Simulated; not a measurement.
# V$_{2}$O$_{5}$ (P6mm) at 4 levels of theory

One geometry, relaxed with PBE; plane waves with PAW potentials, scalar-relativistic. No spin polarisation. +U rows take U_eff V 3.25 eV on the d shells. Gaps are the least over mesh and band path; pressure is positive in compression.

```
V O
1.0
     5.89950    0.00000    0.00000
    -2.94975    5.10912    0.00000
     0.00000    0.00000    4.86022
V O
2 5
Direct
  0.33333 0.66667 0.38068
  0.66667 0.33333 0.38068
  0.33333 0.66667 0.05413
  0.00000 0.50000 0.48980
  0.50000 0.50000 0.48980
  0.50000 0.00000 0.48980
  0.66667 0.33333 0.05413
```

| level | cutoff (eV) | k mesh | gap (eV) | pressure (GPa) |
| --- | --- | --- | --- | --- |
| PBE | 420 | 6×6×6 | 2.79 | 0.0 |

What comes out on the same cell with r2SCAN, PBE+U, PBEsol?

| level | cutoff (eV) | k mesh | gap (eV) | pressure (GPa) |
| --- | --- | --- | --- | --- |
| r2SCAN | 500 | 6×6×6 | 3.11 | -2.7 |
| PBE+U | 420 | 6×6×6 | 2.96 | 0.5 |
| PBEsol | 420 | 6×6×6 | 2.77 | -2.4 |

The cell holds layers, chains or molecules and no dispersion correction was added, so their binding is poorly described.

The structure comes from a generated guess; another structure or a mixture of phases may lie lower.

Wall times with 7 atoms in the input, where recorded: PBEsol single point, 2.3 min; PBE single point, 2.3 min; PBE+U single point, 2.4 min; PBE cell relaxation, 2.5 min; r2SCAN single point, 3.1 min. They ran on one thread of Arm Neoverse V2. The times give a sense of scale, and aren't a controlled comparison. The hosts were shared, and the program was a development build.
